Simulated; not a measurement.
N started in the widest void in β-Si3N4, 43 atoms, charge −3 (first site at 0.068, 0.075, 0.448 in fractions of the cell)

All numbers come from an electronic-structure code (PAW, plane waves, no spin–orbit coupling) at the single k point (¼, ¼, ¼) without its symmetry partners. The atoms were relaxed with PBEsol in a fixed cell; other functionals are single points on those atoms unless said otherwise. The valence top and gap of the host come from its small cell on a dense mesh, with the band extrema sought between the mesh points, lined up by the mean potential, PBEsol gap 4.19 eV, HSE06 gap 5.76 eV. The charge correction uses an assumed dielectric constant of 8.

Relaxed structure:

```yaml
crystal:
  lattice:
    - [7.62472, 0.00000, 0.00000]
    - [-3.81236, 6.60320, 0.00000]
    - [0.00000, 0.00000, 8.73130]
  atoms:
    - { symbol: Si, position: [0.17226, 0.76196, 0.08042] }
    - { symbol: Si, position: [0.16498, 0.75195, 0.41867] }
    - { symbol: Si, position: [0.16503, 0.75183, 0.74224] }
    - { symbol: Si, position: [0.21919, 0.39340, 0.08065] }
    - { symbol: Si, position: [0.22337, 0.38104, 0.43155] }
    - { symbol: Si, position: [0.22326, 0.38100, 0.72984] }
    - { symbol: Si, position: [0.58809, 0.82403, 0.08049] }
    - { symbol: Si, position: [0.58791, 0.82051, 0.41541] }
    - { symbol: Si, position: [0.58801, 0.82062, 0.74559] }
    - { symbol: Si, position: [0.81638, 0.23501, 0.24618] }
    - { symbol: Si, position: [0.86887, 0.22828, 0.58054] }
    - { symbol: Si, position: [0.81660, 0.23520, 0.91483] }
    - { symbol: Si, position: [0.76831, 0.59656, 0.24671] }
    - { symbol: Si, position: [0.72261, 0.55891, 0.58034] }
    - { symbol: Si, position: [0.76833, 0.59656, 0.91394] }
    - { symbol: Si, position: [0.39802, 0.16762, 0.24880] }
    - { symbol: Si, position: [0.43210, 0.17480, 0.58041] }
    - { symbol: Si, position: [0.39826, 0.16764, 0.91192] }
    - { symbol: N, position: [0.32837, 0.65715, 0.08059] }
    - { symbol: N, position: [0.32873, 0.65409, 0.41700] }
    - { symbol: N, position: [0.32887, 0.65402, 0.74412] }
    - { symbol: N, position: [0.65568, 0.33433, 0.24200] }
    - { symbol: N, position: [0.69153, 0.31645, 0.58029] }
    - { symbol: N, position: [0.65593, 0.33443, 0.91807] }
    - { symbol: N, position: [0.32967, 0.02383, 0.08035] }
    - { symbol: N, position: [0.33113, 0.02163, 0.41448] }
    - { symbol: N, position: [0.33133, 0.02148, 0.74633] }
    - { symbol: N, position: [0.95893, 0.29557, 0.08058] }
    - { symbol: N, position: [0.96886, 0.33122, 0.39421] }
    - { symbol: N, position: [0.96910, 0.33149, 0.76693] }
    - { symbol: N, position: [0.70194, 0.67551, 0.08037] }
    - { symbol: N, position: [0.71357, 0.68387, 0.40738] }
    - { symbol: N, position: [0.71375, 0.68412, 0.75337] }
    - { symbol: N, position: [0.65949, 0.96841, 0.24684] }
    - { symbol: N, position: [0.66523, 0.96405, 0.58046] }
    - { symbol: N, position: [0.65969, 0.96863, 0.91418] }
    - { symbol: N, position: [0.02914, 0.70033, 0.24490] }
    - { symbol: N, position: [0.01608, 0.69278, 0.58041] }
    - { symbol: N, position: [0.02922, 0.70026, 0.91590] }
    - { symbol: N, position: [0.28515, 0.31479, 0.24803] }
    - { symbol: N, position: [0.43569, 0.40895, 0.58033] }
    - { symbol: N, position: [0.28560, 0.31505, 0.91339] }
    - { symbol: N, position: [0.09399, 0.20613, 0.58065] }
```

Chemical potentials μ are those of reference phases of the elements at zero temperature by the same functional (the usual solids, diamond for C, grey Sn, and the molecules H2, N2, O2, F2, Cl2, Br2 and S8).

```
functional  E(defect) − E(host) − Σ nμ + q·E_VBM (eV)  monopole (eV)  alignment (eV)  formation energy at E_F = VBM (eV)  moment (μB)                         wall time, shared host
    PBEsol                                       9.53           3.00           -1.33                               11.20  0 (no spin)  38 s on 7 threads of Neoverse-V2 (relaxation)
     HSE06                                      12.93           3.00           -1.26                               14.67  0 (no spin)               42 s on 7 threads of Neoverse-V2
```

HSE06 one-electron levels near the gap (the ten most localised at most), from the host's valence top, not corrected for the charge's images:

| level (eV) | spin | filling | atoms sharing it | element of the atom with most weight |
| --- | --- | --- | --- | --- |
| 0.00 | both | 2.00 | 8.3 | N |
| 0.24 | both | 2.00 | 7.9 | N |
| 5.91 | both | 0.00 | 33.7 | spread |

All elements are taken at their own reference at once; growth conditions shift these energies, within the limits that competing phases set.

One k point and a cell of this size can leave errors of several tenths of an eV in such numbers.
